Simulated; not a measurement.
Equation of state of ruthenium, fcc

These are results of an electronic-structure code, DFT, RPBE, plane waves (420 eV) with PAW, scalar-relativistic, not measurements. (PAW data from PBE, frozen cores regenerated.)

The cell is scaled uniformly from the relaxed one, with fractional coordinates and shape fixed. Energies are extrapolated to zero smearing, pressures are those at the given smearing. Magnetic state: spin not included.

```csv
V (Å³/atom),E − E₀ (meV/atom),P (GPa)
12.368,228.9,50.05
12.930,92.2,29.31
13.492,20.4,12.89
14.055,0.0,-0.09
14.617,20.2,-10.34
15.179,72.4,-18.39
15.741,149.7,-24.68
```

Question: Fit a third-order Birch-Murnaghan equation.

Answer: V₀ = 14.03 Å³/atom, B₀ = 289 GPa, B₀′ = 4.9.

Cost: 7 timed runs behind this (RPBE equation of state) took 0.67 to 1.1 s of wall time each (median 0.74 s), on 2 threads of Intel Xeon Platinum 8375C (Ice Lake). The hosts were shared with other jobs. The program was a development build.
